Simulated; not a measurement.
Theory: DFT PBE, scalar-relativistic, plane waves, PAW. Several structures of MgRe from a search were relaxed, and the powder pattern of one of them was computed from 10° to 70° in 2θ (λ = 1.5406 Å).

Cu Kα1 powder pattern (kinematic, no thermal factors).
2θ (°) (relative intensity): 18.76 (77), 37.03 (53), 38.04 (24), 41.82 (100), 54.13 (37), 58.53 (4), 66.73 (14)

Problem. Which structure gives it?
A.

Space group P-6m2 (No. 187). a = 2.801 Å, b = 2.801 Å, c = 4.727 Å, α = 90.00°, β = 90.00°, γ = 120.00°
```json
{"atom": "Mg", "site": "1a", "symmetry": "-6m2", "x": "0.0000", "y": "0.0000", "z": "0.0000"}
{"atom": "Re", "site": "1d", "symmetry": "-6m2", "x": "0.3333", "y": "0.6667", "z": "0.5000"}
```

B.

Space group Pmmm (No. 47). a = 2.616 Å, b = 2.694 Å, c = 4.882 Å, α = 90.00°, β = 90.00°, γ = 90.00°
| atom | site | symmetry | x | y | z |
| --- | --- | --- | --- | --- | --- |
| Mg | 1g | mmm | 0.0000 | 0.5000 | 0.5000 |
| Re | 1a | mmm | 0.0000 | 0.0000 | 0.0000 |

C.

Space group Fd-3m:1 (No. 227). a = 6.295 Å, b = 6.295 Å, c = 6.295 Å, α = 90.00°, β = 90.00°, γ = 90.00°
| atom | site | symmetry | x | y | z |
| --- | --- | --- | --- | --- | --- |
| Mg | 8a | -43m | 0.2500 | 0.2500 | 0.2500 |
| Re | 8b | -43m | 0.0000 | 0.0000 | 0.5000 |

Solution. A. Its strongest line, at 2θ = 41.82°, has d = λ/(2 sin θ) = 2.158 Å and is the (1 0 1) reflection of the conventional P-6m2 cell with a = 2.801 Å, c = 4.727 Å. The others have their strongest lines at 18.2° (Pmmm); 40.5° (Fd-3m). In energy it lies 208 meV/atom above the lowest of those shown.

These are computed cells and needn't be stable.

Time and hardware: 3 of the runs behind this (PBE cell relaxation; inputs of 2 to 4 atoms) took 49 s to 2.9 min of wall time each, on one thread of Intel Xeon at 2.5 GHz (Skylake/Cascade Lake). Launch command: `dft run input.yaml --threads 1 --pin off --max-ram 2560MiB --backend cpu --events-out ev --progress --plain --runs-dir out`. The hosts were shared, so the times are rough. The program was a development build.
